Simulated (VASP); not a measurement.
# MgSe (F-43m) in VASP: a series of runs

Runs on MgSe. Level: LDA. Tasks: single point, relaxation of cell and atoms.

Everything below comes from runs of VASP 6.6.1. Logs are shortened: lines on timing, memory, paths and dates and some standing lists are left out, and cuts for length are marked.

**1. Starting point**

It takes space group F-43m (No. 216, cubic). The conventional cell has a = 5.871 Å, b = 5.871 Å, c = 5.871 Å, α = 90.00°, β = 90.00°, γ = 90.00°. Mg (site symmetry -43m) is surrounded by 4 Se at 2.54 Å. Se (site symmetry -43m) is surrounded by 4 Mg at 2.54 Å.

The cell was built by a generator and needn't be a form met in nature.

**2. Single point, LDA**

Contents of INCAR:

```
SYSTEM = MgSe
ALGO = Normal ; EDIFF = 1E-6
ENCUT = 520 ; GGA = CA
ISIF = 2 ; ISMEAR = 0
LASPH = .TRUE. ; LCHARG = .FALSE.
LREAL = .FALSE. ; LWAVE = .FALSE.
NBANDS = 11 ; NELM = 100
PREC = Accurate ; SIGMA = 0.02
```

Contents of KPOINTS:

```
k-points
0
G
  8 8 8
  0 0 0
```

Contents of POSCAR:

```
MgSe
1.0
    0.0000000000      2.9356323742      2.9356323742
    2.9356323742      0.0000000000      2.9356323742
    2.9356323742      2.9356323742      0.0000000000
Mg Se
1 1
Direct
    0.0000000000      0.0000000000      0.0000000000
    0.2500000000      0.2500000000      0.2500000000
```

Potentials or basis: VASP PAW LDA potentials, release 64 (Mg, Se).

On the command line:

```console
cat potpaw_LDA.64/Mg/POTCAR potpaw_LDA.64/Se/POTCAR > POTCAR
mpirun -np 1 vasp_std > vasp.out
```

OUTCAR:

```text
SYSTEM = MgSe
   EDIFF = 1E-6
   ENCUT = 520
   GGA = CA
   ISIF = 2
   ISMEAR = 0
   LASPH = .TRUE.
   LREAL = .FALSE.
   NELM = 100
   PREC = Accurate

 ion  position               nearest neighbor table
   1  0.000  0.000  0.000-   2 2.54   2 2.54   2 2.54   2 2.54
   2  0.250  0.250  0.250-   1 2.54   1 2.54   1 2.54   1 2.54

  LATTYP: Found a face centered cubic cell.
 ALAT       =     5.8712647484

  Lattice vectors:

 A1 = (   0.0000000000,   2.9356323742,   2.9356323742)
 A2 = (   2.9356323742,   0.0000000000,   2.9356323742)
 A3 = (   2.9356323742,   2.9356323742,   0.0000000000)

Analysis of symmetry for initial positions (statically):
=====================================================================
 Subroutine PRICEL returns:
 Original cell was already a primitive cell.

 Routine SETGRP: Setting up the symmetry group for a
 face centered cubic supercell.

 Subroutine GETGRP returns: Found 24 space group operations
 (whereof 24 operations were pure point group operations)
 out of a pool of 48 trial point group operations.

The static configuration has the point symmetry T_d .

Analysis of symmetry for dynamics (positions and initial velocities):
=====================================================================
 Subroutine PRICEL returns:
 Original cell was already a primitive cell.

 Routine SETGRP: Setting up the symmetry group for a
 face centered cubic supercell.

 Subroutine GETGRP returns: Found 24 space group operations
 (whereof 24 operations were pure point group operations)
 out of a pool of 48 trial point group operations.

The dynamic configuration has the point symmetry T_d .

 Subroutine INISYM returns: Found 24 space group operations
 (whereof 24 operations are pure point group operations),
 and found     1 'primitive' translations

----------------------------------------------------------------------------------------

                                     Primitive cell

  volume of cell :      50.5982

  direct lattice vectors                    reciprocal lattice vectors
     0.000000000  2.935632374  2.935632374    -0.170321054  0.170321054  0.170321054
     2.935632374  0.000000000  2.935632374     0.170321054 -0.170321054  0.170321054
     2.935632374  2.935632374  0.000000000     0.170321054  0.170321054 -0.170321054

  length of vectors
     4.151611118  4.151611118  4.151611118     0.295004719  0.295004719  0.295004719

  position of ions in fractional coordinates (direct lattice)
     0.000000000  0.000000000  0.000000000
     0.250000000  0.250000000  0.250000000

  ion indices of the primitive-cell ions
   primitive index   ion index
                 1           1
                 2           2

----------------------------------------------------------------------------------------

 KPOINTS: k-points

Automatic generation of k-mesh.
 Grid dimensions read from file:
 generate k-points for:    8    8    8

 Generating k-lattice:

  Cartesian coordinates                     Fractional coordinates (reciprocal lattice)
    -0.021290132  0.021290132  0.021290132     0.125000000  0.000000000  0.000000000
     0.021290132 -0.021290132  0.021290132     0.000000000  0.125000000  0.000000000
     0.021290132  0.021290132 -0.021290132     0.000000000  0.000000000  0.125000000

  Length of vectors
     0.036875590  0.036875590  0.036875590

  Shift w.r.t. Gamma in fractional coordinates (k-lattice)
     0.000000000  0.000000000  0.000000000

 Subroutine IBZKPT returns following result:
 ===========================================

 Found     29 irreducible k-points:

 Following reciprocal coordinates:
            Coordinates               Weight
  0.000000  0.000000  0.000000      1.000000
  0.125000  0.000000  0.000000      8.000000
  0.250000  0.000000  0.000000      8.000000
  0.375000  0.000000  0.000000      8.000000
  0.500000  0.000000  0.000000      4.000000
  0.125000  0.125000  0.000000      6.000000
[... 16 lines left out ...]
  0.500000  0.250000  0.125000     48.000000
 -0.375000  0.250000  0.125000     24.000000
 [... further k-points ...]
   k-points           NKPTS =     29   k-points in BZ     NKDIM =     29   number of bands    NBANDS=     11
   number of dos      NEDOS =    301   number of ions     NIONS =      2
   total plane-waves  NPLWV =  32768
   dimension x,y,z NGX =    32 NGY =   32 NGZ =   32
   dimension x,y,z NGXF=    64 NGYF=   64 NGZF=   64
   ions per type =               1   1
   NGX,Y,Z   is equivalent  to a cutoff of  12.81, 12.81, 12.81 a.u.
   NGXF,Y,Z  is equivalent  to a cutoff of  25.63, 25.63, 25.63 a.u.
 SYSTEM =  MgSe
   PREC   = accura    normal or accurate (medium, high low for compatibility)
   ISTART =      0    job   : 0-new  1-cont  2-samecut
   ICHARG =      2    charge: 1-file 2-atom 10-const
   ISPIN  =      1    spin polarized calculation?
   LNONCOLLINEAR =      F non collinear calculations
   LSORBIT =      F    spin-orbit coupling
   LASPH  =      T    aspherical Exc in radial PAW
   ENCUT  =  520.0 eV  38.22 Ry    6.18 a.u.   7.72  7.72  7.72*2*pi/ulx,y,z
   NELM   =    100;   NELMIN=  2; NELMDL= -5     # of ELM steps
   EDIFF  = 0.1E-05   stopping-criterion for ELM
   LREAL  =      F    real-space projection
   EDIFFG = 0.1E-04   stopping-criterion for IOM
   NSW    =      0    number of steps for IOM
   IBRION =     -1    ionic relax: 0-MD 1-quasi-New 2-CG
   NFREE  =      0    steps in history (QN), initial steepest desc. (CG)
   ISIF   =      2    stress and relaxation
   ISYM   =      2    0-nonsym 1-usesym 2-fastsym
   POTIM  = 0.5000    time-step for ionic-motion
   TEBEG  =    0.0;   TEEND  =   0.0 temperature during run
   PSTRESS=    0.0 pullay stress
   NELECT =       8.0000    total number of electrons
   NUPDOWN=      -1.0000    fix difference up-down
   EMIN   =  10.00;   EMAX   =-10.00  energy-range for DOS
   EFERMI =   0.00;   METHOD = LEGACY
   ISMEAR =     0;   SIGMA  =   0.02  broadening in eV -4-tet -1-fermi 0-gaus
   EFERMI_NEDOS =   21; number of points for ismear=-14 and -15
   IALGO  =     38    algorithm
   IMIX   =      4    mixing-type and parameters
     AMIX     =   0.40;   BMIX     =  1.00
     AMIX_MAG =   1.60;   BMIX_MAG =  1.00
  volume/ion in A,a.u.               =      25.30       170.73
  Fermi-wavevector in a.u.,A,eV,Ry     =   0.885238  1.672856 10.662145  0.783646
  Thomas-Fermi vector in A             =   2.006244
   LORBIT       =      0    0 simple, 1 ext, 2 COOP (PROOUT), +10 PAW based schemes
   GGA     = CA    functional components
   LHFCALC =     F    Hartree Fock is set to
   AEXX    =    0.0000 exact exchange contribution
   IVDW    =     0    specifies the selected vdW correction
   LEPSILON=     F    determine dielectric tensor
   LRPA    =     F    only Hartree local field effects (RPA)
 non-spin polarized calculation
 Gauss-broadening in eV      SIGMA  =   0.02
  energy-cutoff  :      520.00
  volume of cell :       50.60
 maximum number of plane-waves:      1380
   NGX = 15   NGY = 15   NGZ = 15

 number of electron       7.9999998 magnetization

 Free energy of the ion-electron system (eV)
  ---------------------------------------------------
  ext. energy  EPLUGINS =         0.00000000
  ---------------------------------------------------
  free energy    TOTEN  =        -8.47051366 eV

  energy without entropy =       -8.47051366  energy(sigma->0) =       -8.47051366

 E-fermi :   0.9405     XC(G=0):  -8.6605

 val. band max:        0.8047657833   @ k =   0.0000   0.0000   0.0000
 cond. band min:       3.3716239885   @ k =   0.0000   0.0000   0.0000
 fundamental gap:      2.5668582053
 Fermi energy:         0.9405093693

 k-point     1 :       0.0000    0.0000    0.0000
  band No.  band energies     occupation
      1     -10.9636      2.00000
      2       0.8048      2.00000
      3       0.8048      2.00000
      4       0.8048      2.00000
      5       3.3716      0.00000
      6       7.8860      0.00000
      7       7.8860      0.00000
      8       7.8860      0.00000
      9      11.1394      0.00000
     10      11.1394      0.00000
     11      12.4397      0.00000

 k-point     2 :       0.1250    0.0000    0.0000
  band No.  band energies     occupation
      1     -10.8843      2.00000
      2      -0.0244      2.00000
      3       0.7407      2.00000
      4       0.7407      2.00000
      5       4.1483      0.00000
      6       7.7200      0.00000
      7       8.0669      0.00000
      8       8.0669      0.00000
      9      10.5566      0.00000
     10      10.5566      0.00000
     11      12.4076      0.00000

 k-point     3 :       0.2500    0.0000    0.0000
  band No.  band energies     occupation
      1     -10.6799      2.00000
      2      -1.2917      2.00000
      3       0.5979      2.00000
      4       0.5979      2.00000
      5       4.9403      0.00000
      6       7.9681      0.00000
      7       8.1420      0.00000
      8       8.1420      0.00000
      9      10.5354      0.00000
     10      10.5354      0.00000
     11      11.5975      0.00000

 k-point     4 :       0.3750    0.0000    0.0000
  band No.  band energies     occupation
      1     -10.4531      2.00000
      2      -2.2425      2.00000
      3       0.4688      2.00000
      4       0.4688      2.00000
      5       5.0073      0.00000
      6       7.8265      0.00000
      7       7.8265      0.00000
      8       8.7174      0.00000
      9      11.6523      0.00000
     10      11.8231      0.00000
     11      11.8231      0.00000
[... 239 lines left out ...]
 k-point    22 :       0.3750    0.2500    0.1250
  band No.  band energies     occupation
      1     -10.5218      2.00000
      2      -1.5149      2.00000
      3      -0.1719      2.00000
      4       0.3582      2.00000
      5       5.8691      0.00000
      6       6.8585      0.00000
      7       7.6777      0.00000
      8       9.2218      0.00000
      9       9.8837      0.00000
     10      12.4817      0.00000
     11      14.1120      0.00000

 k-point    23 :       0.5000    0.2500    0.1250
  band No.  band energies     occupation
      1     -10.3337      2.00000
      2      -2.0288      2.00000
      3      -0.5627      2.00000
      4       0.1566      2.00000
      5       6.1076      0.00000
      6       6.8012      0.00000
      7       8.0290      0.00000
      8       9.1689      0.00000
      9      10.9611      0.00000
     10      13.0589      0.00000
     11      14.0318      0.00000

 k-point    24 :      -0.3750    0.2500    0.1250
  band No.  band energies     occupation
      1     -10.2506      2.00000
      2      -2.2470      2.00000
      3      -0.6799      2.00000
      4       0.0507      2.00000
      5       6.1641      0.00000
      6       6.5453      0.00000
      7       8.9199      0.00000
      8       9.1423      0.00000
      9      11.0854      0.00000
     10      12.7327      0.00000
     11      14.3331      0.00000

 [... further k-points ...]

------------------------ aborting loop because EDIFF is reached ----------------------------------------

  FORCE on cell =-STRESS in cart. coord.  units (eV):
  Direction    XX          YY          ZZ          XY          YZ          ZX
  --------------------------------------------------------------------------------------
  -------------------------------------------------------------------------------------
  Total       -0.0433895     -0.0433895     -0.0433895     -0.0000000      0.0000000      0.0000000
  in kB       -1.3739147     -1.3739147     -1.3739147     -0.0000000      0.0000000      0.0000000
  external PRESSURE =      -1.3739147 kB  Pullay stress =       0.0000000 kB

 VOLUME and BASIS-vectors are now :
 -----------------------------------------------------------------------------
  energy-cutoff  :      520.00
  volume of cell :       50.60
      direct lattice vectors                 reciprocal lattice vectors
     0.000000000  2.935632374  2.935632374    -0.170321054  0.170321054  0.170321054
     2.935632374  0.000000000  2.935632374     0.170321054 -0.170321054  0.170321054
     2.935632374  2.935632374  0.000000000     0.170321054  0.170321054 -0.170321054

 POSITION                                       TOTAL-FORCE (eV/Angst)
 -----------------------------------------------------------------------------------
      0.00000      0.00000      0.00000         0.000000      0.000000      0.000000
      1.46782      1.46782      1.46782        -0.000000     -0.000000     -0.000000
 -----------------------------------------------------------------------------------
    total drift:                               -0.000000     -0.000000     -0.000000

  FREE ENERGIE OF THE ION-ELECTRON SYSTEM (eV)
  ---------------------------------------------------
  free  energy   TOTEN  =        -8.4705136578 eV

  energy  without entropy=       -8.4705136578  energy(sigma->0) =       -8.47051366
```

It took 9.5 s on 1 thread of AMD EPYC 7R43 (Zen 3), shared host; peak memory 0.13 GiB.

Results:

```
Free energy            : -8.4705 eV
Pressure               : -0.1 GPa
Band gap on the k mesh : 2.57 eV, direct
```

Levels at points of the mesh, in eV from the valence-band top:
| k point | band 1 | band 2 | band 3 | band 4 | band 5 | band 6 | band 7 | band 8 | band 9 |
| --- | --- | --- | --- | --- | --- | --- | --- | --- | --- |
| (0.00, 0.00, 0.00) | -11.77 | 0.00 | 0.00 | 0.00 | 2.57 | 7.08 | 7.08 | 7.08 | 10.33 |
| (0.50, 0.00, 0.00) | -11.16 | -3.40 | -0.39 | -0.39 | 4.15 | 6.86 | 6.86 | 8.13 | 11.59 |
| (0.50, 0.50, 0.00) | -10.96 | -3.10 | -1.18 | -1.18 | 3.23 | 4.78 | 10.83 | 11.33 | 11.33 |

A hybrid or GW would open this gap; LDA tends to underestimate it.

**3. Relaxation of cell and atoms, LDA**

This run uses another cell than the first one, of 26.33 Å³/atom, 1.041 times its volume.

Contents of INCAR:

```
PREC = Accurate
ENCUT = 600
EDIFF = 1E-6
ISMEAR = 0
SIGMA = 0.02
LREAL = False
LASPH = True
NELM = 100
ALGO = Fast
ISIF = 3
LWAVE = False
LCHARG = False
IBRION = 2
NSW = 100
EDIFFG = -0.002
```

Contents of KPOINTS:

```
regular mesh
0
Gamma
  8 8 8
```

Contents of POSCAR:

```
MgSe
1.0
    0.0000000000      2.9750000000      2.9750000000
    2.9750000000      0.0000000000      2.9750000000
    2.9750000000      2.9750000000      0.0000000000
Mg Se
1 1
Direct
    0.0000000000      0.0000000000      0.0000000000
    0.2500000000      0.2500000000      0.2500000000
```

Potentials or basis: VASP PAW LDA potentials, release 64 (Mg, Se).

On the command line:

```console
cat potpaw_LDA.64/Mg/POTCAR potpaw_LDA.64/Se/POTCAR > POTCAR
mpirun -np 1 vasp_std > vasp.out
```

Wall time 28 s (1 thread of AMD EPYC 7R43 (Zen 3), shared host); peak memory 0.16 GiB.

Results (log left out):

```
Free energy                            : -8.4707 eV
Relaxed volume                         : 25.23 Å³/atom
Relaxed cell                           : a = 4.148 Å, b = 4.148 Å, c = 4.148 Å, α = 60.00°, β = 60.00°, γ = 60.00°
Space group after relaxing (to 0.05 Å) : F-43m (No. 216)
Energy gained by relaxing              : 7.2 meV/atom
Ionic steps                            : 3
Pressure after relaxing                : 0.0 GPa
Band gap on the k mesh                 : 2.58 eV, direct
```

The path:
```
step  energy change (eV)  largest force (eV/Å)  pressure (GPa)  volume (Å³)
   1              0.0000                0.0000           -2.01        52.66
   2             -0.0140                0.0000            0.29        50.18
   3             -0.0143                0.0000            0.00        50.46
```

Final structure:
```yaml
crystal:
  lattice:
    - [0.00000, 2.93295, 2.93295]
    - [2.93295, 0.00000, 2.93295]
    - [2.93295, 2.93295, 0.00000]
  atoms:
    - { symbol: Mg, position: [0.00000, 0.00000, 0.00000] }
    - { symbol: Se, position: [0.25000, 0.25000, 0.25000] }
```

Levels at points of the mesh, in eV from the valence-band top:
| k point | band 2 | band 3 | band 4 | band 5 | band 6 | band 7 |
| --- | --- | --- | --- | --- | --- | --- |
| (0.00, 0.00, 0.00) | 0.00 | 0.00 | 0.00 | 2.58 | 7.09 | 7.09 |
| (0.50, 0.00, 0.00) | -3.41 | -0.39 | -0.39 | 4.16 | 6.87 | 6.87 |
| (0.50, 0.50, 0.00) | -3.11 | -1.18 | -1.18 | 3.22 | 4.78 | 10.86 |

**4. Single point, LDA**

This run uses another cell than the first one, of 26.33 Å³/atom, 1.041 times its volume.

Contents of INCAR:

```
SYSTEM = MgSe
ALGO     = Normal         ! electronic algorithm
EDIFF    = 1E-7           ! SCF threshold, eV
ENCUT    = 520            ! plane-wave cutoff, eV
GGA      = CA             ! functional
ISIF     = 2              ! what is computed and relaxed
ISMEAR   = 0              ! smearing method
LASPH    = .True.         ! aspherical terms in the spheres
LCHARG   = .True.         ! write CHGCAR
LELF     = .True.         ! ELF
LREAL    = .False.        ! projectors in reciprocal space
LVHAR    = .True.       
LWAVE    = .False.        ! write WAVECAR
NBANDS   = 11             ! bands
NELM     = 100            ! most SCF steps
PREC     = Accurate       ! precision mode
SIGMA    = 0.1            ! smearing width, eV
```

Contents of KPOINTS:

```
k-points
0
Gamma
  6 6 6
  0 0 0
```

POSCAR is that of step 3.

On the command line:

```console
cat potpaw_LDA.64/Mg/POTCAR potpaw_LDA.64/Se/POTCAR > POTCAR
mpirun -np 1 vasp_std > vasp.out
```

Run time: 7.2 s. Hardware: 1 thread of AMD EPYC 7R43 (Zen 3), shared host; peak memory 0.12 GiB.

The run converged. Its results:

* Free energy: -8.4551 eV
* Pressure: -2.0 GPa
* Band gap on the k mesh: 2.39 eV, direct

Levels at points of the mesh, in eV from the valence-band top:
```
           k point  band 2  band 3  band 4  band 5  band 6  band 7
(0.00, 0.00, 0.00)    0.00    0.00    0.00    2.39    6.98    6.98
(0.50, 0.00, 0.00)   -3.26   -0.37   -0.37    4.02    6.80    6.80
(0.50, 0.50, 0.00)   -2.98   -1.12   -1.12    3.26    4.72   10.46
```

**5. The runs side by side**

```tsv
task	cell	k mesh	cutoff (eV)	smearing	gap on the mesh (eV)	pressure (GPa)
single point	F-43m, 25.3 Å³/atom	8 × 8 × 8	520	gaussian 0.02 eV	2.57	-0.1
relaxation of cell and atoms	relaxed	8 × 8 × 8	600	gaussian 0.02 eV	2.58	0.0
single point	F-43m, 26.33 Å³/atom	6 × 6 × 6	520	gaussian 0.1 eV	2.39	-2.0
```

Alike in all rows: level LDA; potentials or basis VASP PAW LDA potentials, release 64 (Mg, Se); no spin polarisation.

Total energies depend on the potentials used, so only differences within one code and one set of settings carry meaning.
